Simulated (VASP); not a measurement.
# B49N50 (a cell with a defect) in VASP: notebook

Aim: see how the results for B49N50 (a cell with a defect) move with the level of theory and the settings. Levels: PBE, HSE06. Tasks: hyperfine couplings.

All numbers are computed with VASP 6.6.1; they aren't measurements. Logs are shortened: lines on timing, memory, paths and dates and some standing lists are left out, and cuts for length are marked.

**1. Starting point**

The cell holds a defect, 99 atoms: a = 12.560 Å, b = 12.560 Å, c = 6.660 Å, α = 90.00°, β = 90.00°, γ = 120.00°.

The cell was built by a generator and needn't be a form met in nature.

**2. Hyperfine couplings, PBE, collinear spin, ferromagnetic start**

INCAR

```
  ALGO = Normal
  EDIFF = 1E-7
  ENCUT = 420
  GGA = PE
  ISIF = 2
  ISMEAR = 0
  ISPIN = 2
  ISYM = 0
  LASPH = True
  LCHARG = False
  LDMATRIX = True
  LEFG = True
  LHYPERFINE = True
  LORBIT = 11
  LREAL = False
  LWAVE = False
  MAGMOM = 0.66 0 0.66 0 0 0 0 0 0 0 0 0 0 0 0 0 0 0 0 0 0 0 0 0 0 0 0 0 0 0 0 0 0 0 0 0 0 0 0 0 0.66 0 0 0 0 0 0 0 0 0 0 0 0 0 0 0 0 0 0 0 0 0 0 0 0 0 0 0 0 0 0 0 0 0 0 0 0 0 0 0 0 0 0 0 0 0 0 0 0 0 0 0 0 0 0 0 0 0 0
  NCORE = 4
  NELECT = 398
  NELM = 100
  NGYROMAG = 3.0777 13.663
  NUPDOWN = 2
  PREC = Accurate
  QUAD_EFG = 20.44 0
  SIGMA = 0.01
```

KPOINTS

```
k-points
0
Gamma
  1 1 1
```

POSCAR

```
B49N50                                  
1.0
   12.5601500000      0.0000000000      0.0000000000
   -6.2800750000     10.8774089753      0.0000000000
    0.0000000000      0.0000000000      6.6600000000
  N               B             
    50    49
Direct
     0.1369906732494582    0.0630139560005946    0.2500000065708361
     0.0666659657183254    0.1333319092747762    0.7499999967130262
     0.1369902878103381    0.2739805114468610    0.2500000084740482
     0.0665781766190966    0.3333291008609266    0.7499999977685652
     0.1335604457081093    0.4674994999721654    0.2500000012407460
     0.0666017925023879    0.5333106963919674    0.7500000003446586
[... 91 lines left out ...]
     0.8682770774178213    0.9346150343975752    0.2500000024545126
     0.9334776283836085    0.8669552215909430    0.7499999960659053
```

Potentials or basis: VASP PAW PBE potentials, release 64 (N, B).

Launch:

```bash
$ cat potpaw_PBE.64/N/POTCAR potpaw_PBE.64/B/POTCAR > POTCAR
$ mpirun -np 8 vasp_std > vasp.out
```

OUTCAR:

```text
EDIFF = 1E-7
   ENCUT = 420
   GGA = PE
   ISIF = 2
   ISMEAR = 0
   ISPIN = 2
   ISYM = 0
   LASPH = True
   LORBIT = 11
   LREAL = False
   NELECT = 398
   NELM = 100
   NUPDOWN = 2
   PREC = Accurate

 ion  position               nearest neighbor table
   1  0.137  0.063  0.250-  60 1.40  58 1.40
   2  0.067  0.133  0.750-  51 1.44  91 1.44  53 1.44
   3  0.137  0.274  0.250-  62 1.40  52 1.40
   4  0.067  0.333  0.750-  55 1.45  93 1.45  53 1.45
   5  0.134  0.467  0.250-  54 1.44  64 1.45  52 1.48
   6  0.067  0.533  0.750-  57 1.45  95 1.45  55 1.45
   7  0.134  0.667  0.250-  66 1.45  54 1.45  56 1.45
   8  0.067  0.733  0.750-  57 1.45  97 1.45  59 1.45
   9  0.134  0.866  0.250-  56 1.44  68 1.45  58 1.48
[... 88 lines left out ...]
  98  0.868  0.935  0.250-  41 1.40  49 1.45  39 1.48
  99  0.933  0.867  0.750-  10 1.45  50 1.45  48 1.45

IMPORTANT INFORMATION: All symmetrisations will be switched off!
NOSYMM: (Re-)initialisation of all symmetry stuff for point group C_1.

----------------------------------------------------------------------------------------

                                     Primitive cell

  volume of cell :     909.9018

  direct lattice vectors                    reciprocal lattice vectors
    12.560150000  0.000000000  0.000000000     0.079616884  0.045966829  0.000000000
    -6.280075000 10.877408975  0.000000000     0.000000000  0.091933658  0.000000000
     0.000000000  0.000000000  6.660000000     0.000000000  0.000000000  0.150150150

  length of vectors
    12.560150000 12.560150000  6.660000000     0.091933658  0.091933658  0.150150150

  position of ions in fractional coordinates (direct lattice)
     0.136990673  0.063013956  0.250000007
     0.066665966  0.133331909  0.749999997
     0.136990288  0.273980511  0.250000008
     0.066578177  0.333329101  0.749999998
     0.133560446  0.467499500  0.250000001
     0.066601793  0.533310696  0.750000000
[... 91 lines left out ...]
     0.868277077  0.934615034  0.250000002
     0.933477628  0.866955222  0.749999996

  ion indices of the primitive-cell ions
   primitive index   ion index
                 1           1
                 2           2
                 3           3
                 4           4
                 5           5
                 6           6
[... 91 lines left out ...]
                98          98
                99          99

----------------------------------------------------------------------------------------

 KPOINTS: k-points

Automatic generation of k-mesh.
 Grid dimensions read from file:
 generate k-points for:    1    1    1

 Generating k-lattice:

  Cartesian coordinates                     Fractional coordinates (reciprocal lattice)
     0.079616884  0.045966829  0.000000000     1.000000000  0.000000000  0.000000000
     0.000000000  0.091933658  0.000000000     0.000000000  1.000000000  0.000000000
     0.000000000  0.000000000  0.150150150     0.000000000  0.000000000  1.000000000

  Length of vectors
     0.091933658  0.091933658  0.150150150

  Shift w.r.t. Gamma in fractional coordinates (k-lattice)
     0.000000000  0.000000000  0.000000000

 Subroutine IBZKPT returns following result:
 ===========================================

 Found      1 irreducible k-points:

 Following reciprocal coordinates:
            Coordinates               Weight
  0.000000  0.000000  0.000000      1.000000
   k-points           NKPTS =      1   k-points in BZ     NKDIM =      1   number of bands    NBANDS=    250
   number of dos      NEDOS =    301   number of ions     NIONS =     99
   total plane-waves  NPLWV = 338688
   dimension x,y,z NGX =    84 NGY =   84 NGZ =   48
   dimension x,y,z NGXF=   168 NGYF=  168 NGZF=   96
   ions per type =              50  49
   NGX,Y,Z   is equivalent  to a cutoff of  11.12, 11.12, 11.98 a.u.
   NGXF,Y,Z  is equivalent  to a cutoff of  22.24, 22.24, 23.96 a.u.
 SYSTEM =  unknown system
   PREC   = accura    normal or accurate (medium, high low for compatibility)
   ISTART =      0    job   : 0-new  1-cont  2-samecut
   ICHARG =      2    charge: 1-file 2-atom 10-const
[... 518 lines left out ...]
  energy-cutoff  :      420.00
  volume of cell :      909.90
      direct lattice vectors                 reciprocal lattice vectors
    12.560150000  0.000000000  0.000000000     0.079616884  0.045966829  0.000000000
    -6.280075000 10.877408975  0.000000000     0.000000000  0.091933658  0.000000000
     0.000000000  0.000000000  6.660000000     0.000000000  0.000000000  0.150150150

 POSITION                                       TOTAL-FORCE (eV/Angst)
 -----------------------------------------------------------------------------------
      1.32489      0.68543      1.66500         0.000883     -0.000658     -0.000000
      0.00000      1.45031      4.99500        -0.000002     -0.000056     -0.000000
      0.00000      2.98020      1.66500        -0.000013      0.000870     -0.000000
     -1.25710      3.62576      4.99500        -0.001219      0.000511      0.000000
     -1.25839      5.08518      1.66500        -0.001154      0.002542     -0.000000
     -2.51270      5.80104      4.99500        -0.002809     -0.001153     -0.000000
[... 91 lines left out ...]
      5.03624     10.16619      1.66500        -0.001771      0.001448      0.000000
      6.28008      9.43023      4.99500         0.000002      0.000049     -0.000000
 -----------------------------------------------------------------------------------
    total drift:                               -0.000021      0.000283     -0.000000

  FREE ENERGIE OF THE ION-ELECTRON SYSTEM (eV)
  ---------------------------------------------------
  free  energy   TOTEN  =      -857.2135038068 eV

  energy  without entropy=     -857.2135038068  energy(sigma->0) =     -857.21350381

 Electric field gradients (V/A^2)
---------------------------------------------------------------------
 ion       V_xx      V_yy      V_zz      V_xy      V_xz      V_yz
---------------------------------------------------------------------
   1      23.702    -4.381   -19.320   -24.318    -0.000    -0.000
   2       2.648     2.655    -5.303     0.001     0.000    -0.000
   3     -18.423    37.745   -19.322     0.003    -0.000    -0.000
   4       2.456     2.963    -5.419     0.175    -0.000    -0.000
   5       1.235     4.893    -6.128    -1.002     0.000     0.000
   6       2.231     2.473    -4.704     0.065    -0.000    -0.000
[... 91 lines left out ...]
  98     -12.536   -20.475    33.011     3.704     0.000    -0.000
  99     -18.273   -16.733    35.006    -0.000     0.000     0.000
---------------------------------------------------------------------

 Electric field gradients after diagonalization (V/A^2)
 (convention: |V_zz| > |V_xx| > |V_yy|)
----------------------------------------------------------------------
 ion       V_xx      V_yy      V_zz     asymmetry (V_yy - V_xx)/ V_zz
----------------------------------------------------------------------
   1     -19.320   -18.420    37.741       0.024
   2       2.655     2.648    -5.303       0.001
   3     -19.322   -18.423    37.745       0.024
   4       3.018     2.402    -5.419       0.114
   5       5.149     0.979    -6.128       0.681
   6       2.489     2.215    -4.704       0.058
[... 91 lines left out ...]
  98     -21.934   -11.076    33.011       0.329
  99     -18.273   -16.733    35.006       0.044
----------------------------------------------------------------------

           NMR quadrupolar parameters

 Cq : quadrupolar parameter    Cq=e*Q*V_zz/h
 eta: asymmetry parameters     (V_yy - V_xx)/ V_zz
 Q  : nuclear electric quadrupole moment in mb (millibarn)
----------------------------------------------------------------------
 ion       Cq(MHz)       eta       Q (mb)
----------------------------------------------------------------------
   1       1.865       0.024      20.440
   2      -0.262       0.001      20.440
   3       1.866       0.024      20.440
   4      -0.268       0.114      20.440
   5      -0.303       0.681      20.440
   6      -0.232       0.058      20.440
[... 91 lines left out ...]
  98       0.000       0.329       0.000
  99       0.000       0.044       0.000
----------------------------------------------------------------------

 Fermi contact (isotropic) hyperfine coupling parameter (MHz)
 -------------------------------------------------------------
  ion      A_pw      A_1PS     A_1AE     A_1c      A_tot
 -------------------------------------------------------------
   1      11.945    11.993    59.589   -13.507    59.541
   2      -0.016    -0.016    -0.215     0.010    -0.214
   3      11.946    11.993    59.587   -13.507    59.539
   4      -0.016    -0.016    -0.036     0.020    -0.036
   5       0.849     0.852     5.487    -0.887     5.484
   6      -0.001    -0.001    -0.000     0.001    -0.000
[... 91 lines left out ...]
  98      -0.038    -0.033     0.239     0.087     0.234
  99      -0.005    -0.005    -0.019     0.016    -0.019
 -------------------------------------------------------------

 Dipolar hyperfine coupling parameters (MHz)
 ---------------------------------------------------------------------
  ion      A_xx      A_yy      A_zz      A_xy      A_xz      A_yz
 ---------------------------------------------------------------------
   1      17.309    -3.920   -13.389   -18.385    -0.000    -0.000
   2      -0.147    -0.147     0.293     0.000    -0.000    -0.000
   3     -14.535    27.923   -13.388    -0.000     0.000    -0.000
   4      -0.077    -0.030     0.107    -0.036    -0.000    -0.000
   5      -0.828     1.878    -1.051    -0.816     0.000     0.000
   6      -0.027     0.023     0.003    -0.047    -0.000    -0.000
[... 91 lines left out ...]
  98      -1.384     5.293    -3.909    -0.637     0.000    -0.000
  99      -0.382    -0.004     0.386    -0.000     0.000     0.000
 ---------------------------------------------------------------------

 Total hyperfine coupling parameters after diagonalization (MHz)
 (convention: |A_zz| > |A_xx| > |A_yy|)
 ----------------------------------------------------------------------
  ion      A_xx      A_yy      A_zz     asymmetry (A_yy - A_xx)/ A_zz
 ----------------------------------------------------------------------
   1      46.153    45.007    87.464      -0.013
   2      -0.361     0.079    -0.361      -1.219
   3      46.151    45.004    87.462      -0.013
   4       0.071    -0.047    -0.133       0.888
   5       4.433     4.429     7.589      -0.001
   6       0.051     0.003    -0.055       0.873
[... 91 lines left out ...]
  98      -3.674    -1.210     5.587       0.441
  99       0.367    -0.023    -0.400       0.974
 ---------------------------------------------------------------------

 Spin-spin contribution to zero-field splitting tensor (MHz)
 ---------------------------------------------------------------
      D_xx      D_yy      D_zz      D_xy      D_xz      D_yz
 ---------------------------------------------------------------
   -891.455  -891.689  1783.140    -0.041     0.000     0.000
 ---------------------------------------------------------------

 after diagonalization
 ---------------------------------------------
     D_diag          eigenvector (x,y,z)
 ---------------------------------------------
   -891.448       0.986    -0.169    -0.000
   -891.696       0.169     0.986    -0.000
   1783.140       0.000     0.000     1.000
---------------------------------------------

 total charge

# of ion       s       p       d       tot
------------------------------------------
    1        1.257   2.578   0.000   3.834
    2        1.233   2.768   0.000   4.000
    3        1.257   2.578   0.000   3.834
    4        1.231   2.764   0.000   3.995
    5        1.233   2.747   0.000   3.981
    6        1.231   2.761   0.000   3.992
[... 91 lines left out ...]
   98        0.746   1.440   0.000   2.186
   99        0.741   1.417   0.000   2.158
--------------------------------------------------
tot         98.066 207.108   0.000 305.174

 magnetization (x)

# of ion       s       p       d       tot
------------------------------------------
    1        0.039   0.394   0.000   0.433
    2       -0.000  -0.000   0.000  -0.000
    3        0.039   0.394   0.000   0.433
    4       -0.000  -0.000   0.000  -0.001
    5        0.003   0.025   0.000   0.029
    6        0.000  -0.000   0.000  -0.000
[... 91 lines left out ...]
   98        0.000   0.001   0.000   0.001
   99       -0.000  -0.000   0.000  -0.000
--------------------------------------------------
tot          0.145   1.404   0.000   1.549
```

Wall time 13 min (8 MPI ranks of AMD EPYC 7R43 (Zen 3), shared host); peak memory 0.24 GiB.

What came out:

```yaml
Free_energy: -857.2135 eV
Largest_force: 0.008 eV/Å
Net_moment: 2.00 μB per cell
Site_moments: N +0.43, -0.00, +0.03, +0.01, +0.00; B +0.00, +0.01, -0.00 μB
Valence_electrons_inside_the_program's_atomic_spheres: N 3.83, 4.00, 3.98, 3.99; B 2.15, 2.19, 2.17, 2.16
```

Forces in eV/Å, atoms in the order of the input:
```
N    0.001 -0.001  0.000
N    0.000  0.000  0.000
N    0.000  0.001  0.000
N   -0.001  0.001  0.000
N   -0.001  0.003  0.000
N   -0.003 -0.001  0.000
N   -0.007 -0.003  0.000
N   -0.002 -0.002  0.000
N    0.002 -0.002  0.000
N    0.000 -0.001  0.000
N    0.003 -0.001  0.000
N    0.001  0.001  0.000
N    0.000  0.000  0.000
N    0.001  0.001  0.000
N    0.001  0.003  0.000
N    0.000 -0.001  0.000
N    0.000  0.003  0.000
N   -0.002 -0.001  0.000
N    0.003 -0.001  0.000
N   -0.001  0.000  0.000
N    0.000  0.007  0.000
N    0.000  0.002  0.000
N    0.000  0.001  0.000
N    0.000  0.000  0.000
N    0.001  0.001  0.000
N    0.003 -0.001  0.000
N    0.007 -0.003  0.000
N    0.002 -0.001  0.000
N   -0.003 -0.001  0.000
N    0.000  0.002  0.000
N   -0.003 -0.001  0.000
N    0.000  0.002  0.000
N    0.000  0.001  0.000
N    0.000  0.001  0.000
N    0.000  0.000  0.000
N    0.001  0.000  0.000
N    0.001 -0.001  0.000
N    0.002 -0.002  0.000
N   -0.002 -0.002  0.000
N    0.001  0.000  0.000
N   -0.001 -0.001  0.000
N   -0.001  0.001  0.000
N    0.000  0.000  0.000
N    0.000  0.000  0.000
N   -0.001  0.001  0.000
N   -0.001  0.000  0.000
N   -0.001 -0.001  0.000
N    0.000 -0.001  0.000
N    0.000 -0.001  0.000
N    0.000 -0.001  0.000
B    0.001  0.000  0.000
B    0.003  0.001  0.000
B    0.000  0.000  0.000
B    0.006 -0.003  0.000
B    0.001  0.003  0.000
B    0.000  0.007  0.000
B    0.004  0.002  0.000
B    0.002  0.001  0.000
B    0.003  0.000  0.000
B    0.000 -0.004  0.000
B    0.002 -0.003  0.000
B   -0.003  0.001  0.000
B    0.000  0.000  0.000
B    0.000  0.002  0.000
B   -0.001  0.003  0.000
B    0.000  0.001  0.000
B    0.000  0.002  0.000
B    0.002 -0.002  0.000
B    0.003 -0.001  0.000
B   -0.005 -0.004  0.000
B    0.000 -0.004  0.000
B   -0.001  0.000  0.000
B    0.000 -0.001  0.000
B   -0.006 -0.003  0.000
B   -0.001  0.001  0.000
B    0.000  0.001  0.000
B   -0.004  0.002  0.000
B    0.000 -0.002  0.000
B   -0.003 -0.001  0.000
B    0.005 -0.004  0.000
B   -0.002 -0.003  0.000
B    0.000 -0.005  0.000
B    0.000 -0.001  0.000
B   -0.004  0.003  0.000
B    0.000  0.000  0.000
B    0.000  0.007  0.000
B   -0.002  0.000  0.000
B   -0.002 -0.002  0.000
B   -0.003  0.000  0.000
B    0.000 -0.004  0.000
B   -0.001  0.000  0.000
B    0.001  0.000  0.000
B    0.000  0.000  0.000
B    0.004  0.003  0.000
B    0.001  0.001  0.000
B    0.000  0.001  0.000
B    0.002  0.000  0.000
B   -0.002  0.001  0.000
B    0.000  0.000  0.000
```

Hyperfine coupling, principal values (MHz):
```tsv
atom	values
1 N	46.2, 45.0, 87.5
2 N	-0.4, 0.1, -0.4
3 N	46.2, 45.0, 87.5
4 N	0.1, 0.0, -0.1
5 N	4.4, 4.4, 7.6
6 N	0.1, 0.0, -0.1
7 N	0.2, 0.2, 1.0
8 N	0.1, 0.0, -0.1
9 N	4.4, 4.4, 7.6
10 N	0.1, 0.0, -0.1
11 N	4.4, 4.4, 7.6
12 N	0.1, 0.0, -0.1
13 N	1.0, 0.5, 2.0
14 N	0.1, 0.0, -0.1
15 N	4.4, 4.4, 7.6
16 N	0.0, 0.0, -0.1
17 N	0.1, 0.0, 0.3
18 N	0.0, 0.0, 0.0
19 N	0.1, 0.0, 0.3
20 N	0.0, 0.0, -0.1
21 N	0.2, 0.2, 1.0
22 N	0.1, 0.0, -0.1
23 N	0.0, 0.0, 0.2
24 N	0.0, 0.0, 0.0
25 N	0.0, 0.0, 0.2
26 N	0.1, 0.0, -0.1
27 N	0.2, 0.2, 1.0
28 N	0.0, 0.0, 0.0
29 N	0.1, 0.0, 0.3
30 N	0.0, 0.0, 0.0
31 N	4.4, 4.4, 7.6
32 N	0.1, 0.0, -0.1
33 N	0.0, 0.0, 0.2
34 N	0.0, 0.0, 0.0
35 N	0.0, 0.0, -0.1
36 N	0.0, 0.0, 0.0
37 N	0.0, 0.0, 0.2
38 N	0.1, 0.0, -0.1
39 N	4.4, 4.4, 7.6
40 N	0.0, 0.0, -0.1
41 N	46.2, 45.0, 87.5
42 N	0.1, 0.0, -0.1
43 N	1.0, 0.5, 2.0
44 N	0.0, 0.0, 0.0
45 N	0.0, 0.0, 0.2
46 N	0.0, 0.0, 0.0
47 N	0.0, 0.0, 0.2
48 N	0.0, 0.0, 0.0
49 N	1.0, 0.5, 2.0
50 N	0.1, 0.0, -0.1
51 B	-0.7, -0.4, 1.3
52 B	-3.7, -1.2, 5.6
53 B	-0.7, -0.4, 1.3
54 B	1.0, 0.8, 2.8
55 B	0.2, 0.1, -0.4
56 B	1.0, 0.8, 2.8
57 B	-0.2, 0.0, 0.2
58 B	-3.7, -1.2, 5.6
59 B	0.2, 0.1, -0.4
60 B	-3.7, -1.2, 5.6
61 B	0.2, 0.1, -0.4
62 B	-3.7, -1.2, 5.6
63 B	0.4, 0.0, -0.4
64 B	-1.3, -0.1, -1.8
65 B	0.2, 0.1, -0.4
66 B	-0.3, 0.1, -0.5
67 B	-0.1, 0.0, 0.1
68 B	-1.3, -0.1, -1.8
69 B	-0.1, 0.0, 0.1
70 B	1.0, 0.8, 2.8
71 B	-0.2, 0.0, 0.2
72 B	-0.6, 0.1, -0.9
73 B	-0.2, 0.0, 0.2
74 B	1.0, 0.8, 2.8
75 B	-0.2, 0.0, 0.2
76 B	-0.3, 0.1, -0.5
77 B	-0.2, 0.0, 0.2
78 B	-0.3, 0.1, -0.5
79 B	-0.1, 0.0, 0.1
80 B	1.0, 0.8, 2.8
81 B	0.2, 0.1, -0.4
82 B	0.1, -0.1, 0.4
83 B	-0.2, 0.0, 0.2
84 B	0.1, -0.1, 0.4
85 B	0.0, 0.0, -0.1
86 B	1.0, 0.8, 2.8
87 B	-0.2, 0.0, 0.2
88 B	-1.3, -0.1, -1.8
89 B	0.2, 0.1, -0.4
90 B	-3.7, -1.2, 5.6
91 B	-0.7, -0.4, 1.3
92 B	-0.6, 0.1, -0.9
93 B	0.4, 0.0, -0.4
94 B	0.1, -0.1, 0.4
95 B	-0.2, 0.0, 0.2
96 B	-0.6, 0.1, -0.9
97 B	-0.2, 0.0, 0.2
98 B	-3.7, -1.2, 5.6
99 B	0.4, 0.0, -0.4
```

Caveat: the cell carries a net charge on a neutralising background, which shifts energy and pressure; the cell is charged against a uniform background, so pressure and absolute levels hang on convention; the total moment is fixed, so each spin has its own Fermi level.

(Part 1 of 2 ends here.)
